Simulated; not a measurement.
# Lattice dynamics of LiCl(001) slab, 2 layers

How does LiCl(001) slab, 2 layers vibrate, and is this structure a minimum?

Main program and level: unnamed code; DFT LDA, scalar-relativistic, plane waves, PAW; PAW set soft_1.

### 1. The structure

The cell holds 4 atoms: 2 Cl and 2 Li. Cell: a = 3.635 Å, b = 3.635 Å, c = 15.570 Å, α = 90.0°, β = 90.0°, γ = 90.0°. Vacuum lies along c.

### 2. Bringing the structure to rest

The cell and atoms are relaxed, since residual forces and stress would shift the frequencies.

The program solves this slab on a cell height of its own, 28.9 Å, in place of the one typed.

The input, input.yaml:

```yaml
crystal:
  lattice:
    - [2.57, 2.57, 0.0]
    - [-2.57, 2.57, 0.0]
    - [0.0, 0.0, 15.57]
  atoms:
    - { symbol: Cl, position: [0.5, 0.5, 0.417469] }
    - { symbol: Cl, position: [0.0, 0.0, 0.582531] }
    - { symbol: Li, position: [0.0, 0.0, 0.417469] }
    - { symbol: Li, position: [0.5, 0.5, 0.582531] }
  periodic: [true, true, false]
kpoints:
  mp_grid: { grid: [6, 6, 1] }
hamiltonian:
  xc: lda
  pseudopotentials: { kind: paw, paw: { folder: soft_1 }, xc_functional: pbe }
scf:
  occupations: { method: gaussian, width: 0.02 }
output:
  forces: true
  stress: true
  eigenvalues: true
  write_density: true
  write_potential: true
  elf: true
  volumetric_format: npy
relax:
  adjacent_minimum: "off"
  f_tol: 0.005
  max_steps: 80
  cell: { stress_2d_tol: 0.02 }
```

The run is started by

```bash
$ dft run input.yaml --threads 8 --pin off --max-ram 16384MiB --backend cpu --events-out ev --progress --plain --runs-dir out
```

Numbers of over 12 decimals in the logs are rounded to 6 here.

Log:

```text
Warning: crystal.periodic: the lattice vector that does not repeat stood 0.000° off the slab's normal, 15.570 Å along it as the deck builds it. The run solves the slab on a vector along the normal, 28.940 Å long, with every atom where it was (on the deck's vector they left 13.00 Å outside them, and the widest stretch free of ions among them is 2.57 Å). A fractional position that the run reports is one of the run's ce [...]
crystal.periodic: the lattice vector that does not repeat stood 0.000° off the slab's normal, 15.570 Å along it as the deck builds it. The run solves the slab on a vector along the normal, 28.940 Å long, with every atom where it was (on the deck's vector they left 13.00 Å outside them, and the widest stretch free of ions among them is 2.57 Å). A fractional position that the run reports is one of the run's cell, which [...]
Engine: dft, aarch64-unknown-linux-gnu
Pseudopotentials: kind: paw
Pseudopotential: Cl, paw, valence charge 7, recommended cutoff 420 eV (normal), soft_1/Cl.paw
Pseudopotential: Li, paw, valence charge 3, recommended cutoff 420 eV (normal), soft_1/Li.paw
Functional definition: SPW92
  exchange = slater_x
  correlation = pw_c
Crystal: 4 atoms, lattice volume = 382.292 Å³
Basis set: ecut = 420 eV, 7409 PW (Γ)
Bands: 14, of which v1, the nominal top of the filled ones, is band 10 counted from 1 (9 counted from 0)
Symmetry: 16 space group operations
Space group: P4/nmm (ITA 129), of the structure as read, at distance tolerance 7.3e-5 Å
k-points: 10 of 36
Non-local potential: Cl, projectors of the file, l = 0: 2, l = 1: 2, l = 2: 1
Non-local potential: Li, projectors of the file, l = 0: 3, l = 1: 2, l = 2: 1
PAW form: soft (Blöchl's): semilocal exchange-correlation on the pseudo side does not see the compensation charge
PAW frozen core: Cl, regenerated for the run's functional, and the local potential with it (the file was generated under x = pbe(κ = 0.804, μ = 0.219515), c = pbe(β = 0.066725))
PAW one-centre angular grid: Cl, 110 points (default); XC on 64 Gauss nodes
PAW one-centre angular grid: Li, 110 points (default); XC on 64 Gauss nodes
Initial density: superposition of atomic densities (neutral atoms: chi_scale 0, normalization atom)
Initial wavefunctions: pseudopotential atomic-orbital guess
Functional: x = slater, c = lda
SCF iter   1: F=—  HF=-2498.895447 eV  |F-HF|=—  |Δ(HF+E_count)|=         —  Δρ=1.08e-2  dr2=1.43e0  ethr=3.10e-3  ⟨swp⟩=15.3  Hψ=1544  notcnv=0
preconditioner: auto → none  [insulator: Δε(μ)=6.473 eV  Ē_g=12.456 eV  σ=0.020 eV  W_gap=1.00  n_scr=14 (ndim 8)  ℏωp=7.6 eV  f_vac=0.724  D(μ)=0.00/eV (n_scr^D=0)  ε∞_Penn≈1.4]
SCF iter   2: F=—  HF=-2498.385437 eV  |F-HF|=—  |Δ(HF+E_count)|=   5.10e-1  Δρ=5.06e-3  dr2=1.15e-1  ethr=3.10e-3  ⟨swp⟩=4.6  Hψ=420  notcnv=0
SCF iter   3: F=—  HF=-2498.364268 eV  |F-HF|=—  |Δ(HF+E_count)|=   2.12e-2  Δρ=1.82e-3  dr2=1.91e-2  ethr=5.76e-4  ⟨swp⟩=3.6  Hψ=293  notcnv=0
SCF iter   4: F=—  HF=-2498.366240 eV  |F-HF|=—  |Δ(HF+E_count)|=   1.97e-3  Δρ=7.10e-4  dr2=4.31e-3  ethr=9.57e-5  ⟨swp⟩=4.9  Hψ=312  notcnv=0
SCF iter   5: F=—  HF=-2498.366169 eV  |F-HF|=—  |Δ(HF+E_count)|=   7.08e-5  Δρ=1.45e-4  dr2=1.42e-4  ethr=2.15e-5  ⟨swp⟩=3.7  Hψ=307  notcnv=0
SCF iter   6: F=—  HF=-2498.366256 eV  |F-HF|=—  |Δ(HF+E_count)|=   8.68e-5  Δρ=2.91e-5  dr2=8.48e-6  ethr=7.09e-7  ⟨swp⟩=3.5  Hψ=320  notcnv=0
SCF iter   7: F=—  HF=-2498.366133 eV  |F-HF|=—  |Δ(HF+E_count)|=   1.23e-4  Δρ=2.37e-6  dr2=2.36e-8  ethr=5.00e-10  ⟨swp⟩=17.2  Hψ=1728  notcnv=0
SCF iter   8: F=-2498.366133 eV  HF=-2498.366133 eV  |F-HF|=1.21e-10  |Δ(HF+E_count)|=   1.82e-8  Δρ=3.43e-7  dr2=3.39e-10  ethr=1.18e-10  ⟨swp⟩=7.8  Hψ=916  notcnv=0
SCF 1 converged in 8 iterations: F = -2498.366133 eV  dr2 = 3.39e-10
  greatest PAW one-centre occupation: 1.000 electrons in one spin orbital (limit 2), on the Li atom at site 3 (counted from 0), in its partial waves of l = 0
relax step   1: F+E_penalty+E_count = -2498.36613291 eV  Δ(F+E_penalty+E_count) = +0.000e0 eV  max|allowed force component| = 4.030e-1 eV/Å  Δτ_max = 0.0000 Å  P = -3.073 N/m  Ω = 382.292 Å³  fix = [c, alpha, beta]  reactions: c +0.000 N/m  (8 SCF iters, dr2 threshold 1.00e-7 eV, accepted)
Crystal: 4 atoms, lattice volume = 364.555 Å³
Basis set: ecut = 420 eV, 7077 PW (Γ)
Initial density: handed on by an earlier stage of this run
Initial wavefunctions: those handed on with the density
iter 1 solved again at ethr=4.71e-5 eV; its pass at ethr=3.10e-3 eV (dr2=9.43e-3 eV) is discarded
SCF iter   1: F=—  HF=-2498.528889 eV  |F-HF|=—  |Δ(HF+E_count)|=         —  Δρ=1.78e-3  dr2=1.07e-2  ethr=4.71e-5  ⟨swp⟩=3.5  Hψ=1610  notcnv=0
preconditioner: auto → none  [insulator: Δε(μ)=5.873 eV  Ē_g=11.892 eV  σ=0.020 eV  W_gap=1.00  n_scr=14 (ndim 8)  ℏωp=7.8 eV  f_vac=0.776  D(μ)=0.00/eV (n_scr^D=0)  ε∞_Penn≈1.4]
SCF iter   2: F=—  HF=-2498.534795 eV  |F-HF|=—  |Δ(HF+E_count)|=   5.91e-3  Δρ=7.78e-4  dr2=2.06e-3  ethr=4.71e-5  ⟨swp⟩=3.5  Hψ=282  notcnv=0
SCF iter   3: F=—  HF=-2498.538381 eV  |F-HF|=—  |Δ(HF+E_count)|=   3.59e-3  Δρ=2.13e-4  dr2=3.85e-4  ethr=1.03e-5  ⟨swp⟩=4.3  Hψ=320  notcnv=0
SCF iter   4: F=—  HF=-2498.538270 eV  |F-HF|=—  |Δ(HF+E_count)|=   1.11e-4  Δρ=5.97e-5  dr2=1.07e-5  ethr=1.92e-6  ⟨swp⟩=3.1  Hψ=314  notcnv=0
SCF iter   5: F=—  HF=-2498.538281 eV  |F-HF|=—  |Δ(HF+E_count)|=   1.12e-5  Δρ=1.24e-5  dr2=9.77e-7  ethr=5.34e-8  ⟨swp⟩=2.5  Hψ=253  notcnv=0
SCF iter   6: F=-2498.538281 eV  HF=-2498.538281 eV  |F-HF|=2.03e-9  |Δ(HF+E_count)|=   1.02e-7  Δρ=3.29e-6  dr2=3.44e-8  ethr=2.00e-9  ⟨swp⟩=19.0  Hψ=1483  notcnv=0
SCF 2 converged in 6 iterations: F = -2498.538281 eV  dr2 = 3.44e-8
relax step   2: F+E_penalty+E_count = -2498.53828087 eV  Δ(F+E_penalty+E_count) = -1.721e-1 eV  max|allowed force component| = 2.541e-1 eV/Å  Δτ_max = 0.1947 Å  P = -2.216 N/m  Ω = 364.555 Å³  energy of the carried Pulay correction = +1.619e-4 eV  fix = [c, alpha, beta]  reactions: c +0.000 N/m  (6 SCF iters, dr2 threshold 4.00e-7 eV, accepted)
Crystal: 4 atoms, lattice volume = 339.722 Å³
Basis set: ecut = 420 eV, 6637 PW (Γ)
iter 1 solved again at ethr=1.95e-3 eV; its pass at ethr=3.10e-3 eV (dr2=3.91e-1 eV) is discarded
SCF iter   1: F=—  HF=-2498.533561 eV  |F-HF|=—  |Δ(HF+E_count)|=         —  Δρ=5.85e-3  dr2=4.00e-1  ethr=1.95e-3  ⟨swp⟩=1.1  Hψ=1491  notcnv=0
preconditioner: auto → none  [insulator: Δε(μ)=6.543 eV  Ē_g=12.684 eV  σ=0.020 eV  W_gap=1.00  n_scr=14 (ndim 8)  ℏωp=8.1 eV  f_vac=0.783  D(μ)=0.00/eV (n_scr^D=0)  ε∞_Penn≈1.4]
SCF iter   2: F=—  HF=-2498.427175 eV  |F-HF|=—  |Δ(HF+E_count)|=   1.06e-1  Δρ=2.71e-3  dr2=4.93e-2  ethr=1.95e-3  ⟨swp⟩=4.5  Hψ=409  notcnv=0
SCF iter   3: F=—  HF=-2498.410753 eV  |F-HF|=—  |Δ(HF+E_count)|=   1.64e-2  Δρ=9.18e-4  dr2=1.27e-3  ethr=2.47e-4  ⟨swp⟩=3.6  Hψ=311  notcnv=0
SCF iter   4: F=—  HF=-2498.411668 eV  |F-HF|=—  |Δ(HF+E_count)|=   9.15e-4  Δρ=1.88e-4  dr2=2.28e-4  ethr=6.36e-6  ⟨swp⟩=4.8  Hψ=403  notcnv=0
SCF iter   5: F=—  HF=-2498.411476 eV  |F-HF|=—  |Δ(HF+E_count)|=   1.92e-4  Δρ=2.41e-5  dr2=2.21e-6  ethr=1.14e-6  ⟨swp⟩=3.2  Hψ=286  notcnv=0
SCF iter   6: F=—  HF=-2498.411477 eV  |F-HF|=—  |Δ(HF+E_count)|=   9.21e-7  Δρ=1.43e-5  dr2=1.06e-6  ethr=2.00e-9  ⟨swp⟩=21.7  Hψ=1688  notcnv=0
SCF iter   7: F=-2498.411476 eV  HF=-2498.411476 eV  |F-HF|=8.33e-9  |Δ(HF+E_count)|=   3.33e-7  Δρ=2.23e-6  dr2=1.50e-8  ethr=2.00e-9  ⟨swp⟩=10.5  Hψ=1185  notcnv=0
SCF 3 converged in 7 iterations: F = -2498.411476 eV  dr2 = 1.50e-8
relax step   3: F+E_penalty+E_count = -2498.41147632 eV  Δ(F+E_penalty+E_count) = +1.268e-1 eV  max|allowed force component| = 1.095e0 eV/Å  Δτ_max = 0.1943 Å  P = +0.426 N/m  Ω = 339.722 Å³  energy of the carried Pulay correction = +4.074e-4 eV  fix = [c, alpha, beta]  (7 SCF iters, dr2 threshold 4.00e-7 eV, rejected (line search))
[...]
relax step   4: F+E_penalty+E_count = -2498.61121435 eV  Δ(F+E_penalty+E_count) = -7.293e-2 eV  max|allowed force component| = 6.549e-2 eV/Å  Δτ_max = 0.0388 Å  P = -0.997 N/m  Ω = 347.935 Å³  energy of the carried Pulay correction = +3.236e-4 eV  fix = [c, alpha, beta]  reactions: c +0.000 N/m  (10 SCF iters, accepted)
[...]
relax step   5: F+E_penalty+E_count = -2498.62385044 eV  Δ(F+E_penalty+E_count) = -1.264e-2 eV  max|allowed force component| = 2.741e-2 eV/Å  Δτ_max = 0.0076 Å  P = +0.052 N/m  Ω = 335.716 Å³  energy of the carried Pulay correction = +4.492e-4 eV  fix = [c, alpha, beta]  reactions: c +0.000 N/m  (6 SCF iters, dr2 threshold 4.00e-7 eV, accepted)
[...]
relax step   6: F+E_penalty+E_count = -2498.62432896 eV  Δ(F+E_penalty+E_count) = -4.785e-4 eV  max|allowed force component| = 3.719e-3 eV/Å  Δτ_max = 0.0123 Å  P = +0.004 N/m  Ω = 336.548 Å³  energy of the carried Pulay correction = +4.405e-4 eV  fix = [c, alpha, beta]  reactions: c +0.000 N/m  (5 SCF iters, dr2 threshold 4.70e-8 eV, accepted)
Initial wavefunctions: pseudopotential atomic-orbital guess (no wavefunctions were taken with the density)
iter 1 solved again at ethr=2.29e-6 eV; its pass at ethr=3.10e-3 eV (dr2=4.58e-4 eV) is discarded
SCF iter   1: F=—  HF=-2498.623919 eV  |F-HF|=—  |Δ(HF+E_count)|=         —  Δρ=3.44e-5  dr2=4.84e-7  ethr=2.29e-6  ⟨swp⟩=4.7  Hψ=2022  notcnv=0
eigensolver tolerance schedule: the retry pair's looser diagonalisation over-reported the residual by 945.08 of it (diagonalisation noise at 2.31 of the residual, at the tolerance the schedule requests for it); recorded, not acted on — ethr = c·dr2/N_el stays at c = 1.0e-1
preconditioner: auto → none  [insulator: Δε(μ)=5.961 eV  Ē_g=12.210 eV  σ=0.020 eV  W_gap=1.00  n_scr=14 (ndim 8)  ℏωp=8.1 eV  f_vac=0.770  D(μ)=0.00/eV (n_scr^D=0)  ε∞_Penn≈1.4]
SCF iter   2: F=—  HF=-2498.623897 eV  |F-HF|=—  |Δ(HF+E_count)|=   2.14e-5  Δρ=1.75e-5  dr2=2.30e-7  ethr=2.42e-9  ⟨swp⟩=4.2  Hψ=396  notcnv=0
SCF iter   3: F=—  HF=-2498.623897 eV  |F-HF|=—  |Δ(HF+E_count)|=   5.74e-8  Δρ=7.21e-6  dr2=5.97e-8  ethr=1.15e-9  ⟨swp⟩=2.8  Hψ=253  notcnv=0
SCF iter   4: F=—  HF=-2498.623897 eV  |F-HF|=—  |Δ(HF+E_count)|=   8.56e-9  Δρ=1.09e-6  dr2=8.21e-9  ethr=2.99e-10  ⟨swp⟩=2.5  Hψ=209  notcnv=0
SCF iter   5: F=—  HF=-2498.623897 eV  |F-HF|=—  |Δ(HF+E_count)|=   2.44e-9  Δρ=3.48e-7  dr2=9.42e-10  ethr=4.10e-11  ⟨swp⟩=2.5  Hψ=234  notcnv=0
SCF iter   6: F=—  HF=-2498.623897 eV  |F-HF|=—  |Δ(HF+E_count)|=  2.79e-10  Δρ=9.73e-8  dr2=3.64e-11  ethr=4.71e-12  ⟨swp⟩=3.0  Hψ=261  notcnv=0
SCF iter   7: F=-2498.623897 eV  HF=-2498.623897 eV  |F-HF|=1.09e-11  |Δ(HF+E_count)|=  1.64e-11  Δρ=1.62e-8  dr2=1.38e-12  ethr=1.00e-12  ⟨swp⟩=9.4  Hψ=1089  notcnv=0
SCF 7 converged in 7 iterations: F = -2498.623897 eV  dr2 = 1.38e-12
relax step   7: F+E_penalty+E_count = -2498.62389727 eV  Δ(F+E_penalty+E_count) = +4.317e-4 eV  max|allowed force component| = 3.675e-3 eV/Å  Δτ_max = 0.0000 Å  P = +0.004 N/m  Ω = 336.548 Å³  fix = [c, alpha, beta]  reactions: c +0.000 N/m  stress off target by 3.55e-3 N/m on what of the cell is left free  SCF on the basis re-selected at this cell (its energy is not comparable with the rows above)  (7 SCF iters)
basis re-selected at this cell: Δ(F+E_penalty+E_count) = +4.317e-4 eV, ΔP = -0.000 N/m vs the last step (what re-selecting the basis moved, of the pressure what is left beyond the Pulay correction that the steps carried, after the strain that the cell walked since its last selection, with what the two solves' SCF thresholds leave and, on support functions, any second-order correction that the steps lacked; it is no measure of the basis error at this ecutwfc). The dense FFT grid was sized anew with the basis: this SCF ran on 24×24×200 points, the steps before it on 25×25×200, so part of this shift can come from that change (see relax.cell in the input reference). [rest of the remark cut]
WARN: The output density's exchange-correlation potential varies sharply where the density is thin. Do not read a vacuum level from v_tot or v_xc, or from such a field of the output density. On a cell that repeats whose density bears no net charge and no dipole along the vacuum's axis use v_es (v_loc + v_h of the components); under efield.dipole_correction with no amplitude use v_es + v_field, which holds any externa [...]
SCF converged after 7 iterations
Free energy (F): -2498.623897 eV
Harris-Foulkes:  -2498.623897 eV  (|F-HF|=1.09e-11)
Internal energy: -2498.623897 eV  (E = F + TS)
E sigma→0 (E₀):  -2498.623897 eV
Fermi energy:    -4.284729 eV
--- Per-component energies (eV) ---
  E_band       = -382.627693
  E_kinetic    = 340.758432
  E_local      = -18350.160179  (includes V_loc(G=0)·N_el)
  E_nonlocal   = 27.218596
  E_hartree    = 8949.049809
  E_xc         = -231.920335
  E_vxc        = -257.353056  (∫ρ·V_xc dr)
  E_paw        = -1293.573925  (= ΣΔE_a)
  E_vpaw       = -41.191836  (= ΣTr[D̂ρ^β])
  E_aug_tail   = 0.000759  (compensation charges beyond the density's cutoff)
  E_ewald      = 8059.621961
  E_core_change = 0.380984  (= ΣΔE_core)
  E_smearing   = -0.000000  (= −TS)
  E_closure    = 0.000000  (closes the sum)
  Σ components = -2498.623897   (vs F -2498.623897, Δ=0.00e0)
--- Forces (eV/Å), atoms counted from 1 ---
  atom   1  Cl    -0.00000000     0.00000000     0.00087467
  atom   2  Cl    -0.00000000    -0.00000000    -0.00087467
  atom   3  Li     0.00000000    -0.00000000     0.00367519
  atom   4  Li    -0.00000000    -0.00000000    -0.00367519
  max |Σ_I F_I| component: 1.49e-22 eV/Å
--- 2D stress c σ (N/m, compression-positive) ---
        0.003554      -0.000000       0.000000
        0.000000       0.003554       0.000000
        0.000000       0.000000       0.000000
  P = ½ c Tr σ = 0.0036 N/m
--- Band table (eV; the first three rows and the last of 10) ---
  k-point 0: bands = [... 6 lower, -8.0549, -7.9597, -7.4623, -7.4623, -1.3040 (-1.3040°), -0.7697 (-0.7702°), 0.2793, 0.4132]
  k-point 1: bands = [... 6 lower, -8.0968, -7.9193, -7.7651, -7.3892, -0.8289 (-0.8290°), -0.6449 (-0.6450°), 0.6484, 0.6756]
  k-point 2: bands = [... 6 lower, -8.7200, -7.8299, -7.5946, -7.2656, -0.6016, 0.1902 (0.1901°), 0.8056, 1.2695]
  k-point 9: bands = [... 6 lower, -9.3304, -9.3304, -8.0557, -8.0557, 0.6468, 0.6468, 1.2495, 1.2495]
  ° read free of the cell's end (the report's vacuum.weakly_bound_levels)
--- Relaxed structure (6 steps of the walk, 5 accepted, 1 SCFs on fresh bases) ---
  F+E_penalty+E_count = -2498.62389727 eV   max|allowed force component| = 3.675e-3 eV/Å   (the final SCF, on the basis selected at the relaxed cell)
  cell:  # Å, volume = 336.5480 Å³
    - [2.411343, 2.411343, 0.0]
    - [-2.411343, 2.411343, 0.0]
    - [0.0, 0.0, 28.940031]
  atoms:
    - { symbol: Cl, position: [0.5, 0.5, 0.223044] }
    - { symbol: Cl, position: [0, 0, 0.314965] }
    - { symbol: Li, position: [0, 0, 0.231931] }
    - { symbol: Li, position: [0.5, 0.5, 0.306078] }
```

Wall time 5.7 s (8 threads of Arm Neoverse V1, shared host); peak memory 0.66 GiB.

The steps of the relaxation:

```
step  energy less that of the first step (eV)  largest force component (eV/Å)  volume (Å³)
   1                                   0.0000                          0.4030       382.29
   2                                  -0.1721                          0.2541       364.56
   3                                  -0.0453                          1.0949       339.72
   4                                  -0.2451                          0.0655       347.93
   5                                  -0.2577                          0.0274       335.72
   6                                  -0.2582                          0.0037       336.55
  7*                                  -0.2578                          0.0037       336.55
```

Relaxation steps marked * repeat the geometry before them on a plane-wave basis chosen anew for their cell, so energy and pressure can jump there. Relaxation step 3 was tried and not accepted.

Forces are held to the 16 operations that the run works with; a distortion that breaks them can't arise in this run.

```
cell as run  before  after  change
      a (Å)   3.635  3.410  -6.2 %
      b (Å)   3.635  3.410  -6.2 %
```

The atoms that moved most (Å, along periodic axes as changes of fractional coordinates times the final cell, across vacuum about the mean position):

```
atom     dx     dy      dz  length
 Li4  0.000  0.000  -0.212   0.212
 Li3  0.000  0.000   0.212   0.212
 Cl2  0.000  0.000   0.045   0.045
 Cl1  0.000  0.000  -0.045   0.045
```

The relaxed structure:

```cif
data_structure
_symmetry_space_group_name_H-M 'P 1'
_symmetry_Int_Tables_number 1
_cell_length_a 3.4102
_cell_length_b 3.4102
_cell_length_c 28.9400
_cell_angle_alpha 90.000
_cell_angle_beta 90.000
_cell_angle_gamma 90.000
_cell_volume 336.55
loop_
_atom_site_label
_atom_site_type_symbol
_atom_site_fract_x
_atom_site_fract_y
_atom_site_fract_z
_atom_site_occupancy
Cl1 Cl 0.50000 0.50000 0.22304 1
Cl2 Cl 0.00000 0.00000 0.31496 1
Li3 Li 0.00000 0.00000 0.23193 1
Li4 Li 0.50000 0.50000 0.30608 1
```

A gap read on the k-mesh alone can miss the band edges.

Numbers from this step:

- gap on the k-mesh: 5.962 eV
- direct gap on mesh: 6.158 eV
- area per atom: 2.907 Å²

Valence density in the ac plane at fractional y = 0.000, with atoms of Cl and Li within 0.2 Å of it. It is the smooth field of the valence electrons, not physical close to the nuclei.

Ten steps, logarithmic in the rise over the least value, from '_' (0.0 e/Å³) to '@' (4.4 e/Å³), each cell a mean:
```
____________________________
____________________________
____________________________
____________________________
____________________________
____________________________
____________________________
____________________________
____________________________
____________________________
____________________________
____________________________
____________________________
____________________________
____________________________
**++++==--::......::--==++++
######**++--::::::--++######
++==----::..........::--====
@@%%++::....::::::....::**@@
____________________________
____________________________
____________________________
____________________________
____________________________
```
Columns run along a (3.4 Å), rows up along c (28.9 Å). Atoms in or near the plane, at fractional coordinates: Cl at (0.00, 0.31), Li at (0.00, 0.23).

Electrostatic potential energy in the ac plane at fractional y = 0.000, with atoms of Cl and Li within 0.2 Å of it. With pseudopotentials it is smooth inside the atoms' cores, unlike the true potential.

Ten even steps from '_' (-23 eV) to '@' (0 eV), each cell a mean:
```
@@@@@@@@@@@@@@@@@@@@@@@@@@@@
@@@@@@@@@@@@@@@@@@@@@@@@@@@@
@@@@@@@@@@@@@@@@@@@@@@@@@@@@
@@@@@@@@@@@@@@@@@@@@@@@@@@@@
@@@@@@@@@@@@@@@@@@@@@@@@@@@@
@@@@@@@@@@@@@@@@@@@@@@@@@@@@
@@@@@@@@@@@@@@@@@@@@@@@@@@@@
@@@@@@@@@@@@@@@@@@@@@@@@@@@@
@@@@@@@@@@@@@@@@@@@@@@@@@@@@
@@@@@@@@@@@@@@@@@@@@@@@@@@@@
@@@@@@@@@@@@@@@@@@@@@@@@@@@@
@@@@@@@@@@@@@@@@@@@@@@@@@@@@
@@@@@@@@@@@@@@@@@@@@@@@@@@@@
@@@@@@@@@@@@@@@@@@@@@@@@@@@@
@@@@@@@@@@@@@@@@@@@@@@@@@@@@
++++**%%@@@@@@@@@@@@@@%%**++
______::##%%@@@@@@%%**..____
++++##%%%%@@@@@@@@@@%%%%**++
____::**%%%%@@@@@@%%##++::__
%%%%%%@@@@@@@@@@@@@@@@@@%%%%
@@@@@@@@@@@@@@@@@@@@@@@@@@@@
@@@@@@@@@@@@@@@@@@@@@@@@@@@@
@@@@@@@@@@@@@@@@@@@@@@@@@@@@
@@@@@@@@@@@@@@@@@@@@@@@@@@@@
```
Columns run along a (3.4 Å; values clipped at the 3rd and 97th percentile), rows up along c (28.9 Å). Atoms in or near the plane, at fractional coordinates: Cl at (0.00, 0.31), Li at (0.00, 0.23).

(Part 1 of 3 ends here.)

[Logs are printed without paths, hosts, clocks, repeated set-up lines and the standing remarks that a program may print on its own settings, such as how far it seeks lower states.]

[Hosts, paths, dates, database ids (printed as entryN), source tags and the programs' standing remarks are cut or masked in the printed files.]
